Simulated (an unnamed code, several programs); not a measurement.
SrTe (h-MgO type), relaxed with PBE in the unnamed code (plane waves, PAW): it is hexagonal, P6_3/mmc (No. 194); a = 5.693 Å, c = 6.654 Å in the conventional setting, 46.70 Å³ an atom. Sr is surrounded by 5 Te at 3.29–3.33 Å; Te is surrounded by 5 Sr at 3.29–3.33 Å. The cell was then scaled with its shape and fractional coordinates held, which makes it stiffer than a relaxed compression. The structure was generated, not taken from experiment, and needn't be the ground state; spin polarisation is off.

```csv
V (Å³/atom),E (meV/atom)
43.894,14.58
45.295,3.45
46.696,0.00
49.497,11.91
```

Question: Pass a cubic E = c₀ + c₁u + c₂u² + c₃u³, with u = V − 46.346 Å³, through these points.

Answer: c₀ = 0.20, c₁ = -1.178, c₂ = 1.755, c₃ = -0.0640 (meV and Å³).

Question: Where is the minimum, and what bulk modulus follows?

Answer: dE/du = 0 at u = +0.342, so V₀ = 46.69 Å³. B = V₀ d²E/dV² = 46.69 × (2c₂ + 6c₃u) = 46.69 × 3.378 = 158 meV/Å³, and 1 meV/Å³ is 0.16022 GPa: 25 GPa. A third-order Birch-Murnaghan fit to all five points gives 46.69 Å³ and 25 GPa.

Question: Predict the energy and the pressure at the withheld volume, 48.096 Å³.

Answer: With u = +1.750: E ≈ 3.17 meV and P = −dE/dV ≈ -0.70 GPa. The run gives 3.13 meV and, from its stress, -0.70 GPa.

Timing: 5 of the runs behind this (PBE single point; inputs of 4 atoms) took 2.4 to 2.6 s of wall time each (median 2.5 s), on 2 threads of Arm Neoverse V2. Launch command: `dft run input.yaml --threads 2 --pin off --max-ram 2764MiB --backend cpu --events-out ev --progress --plain --runs-dir out`. The hosts were shared, so the times are rough. The unnamed code was a development build.
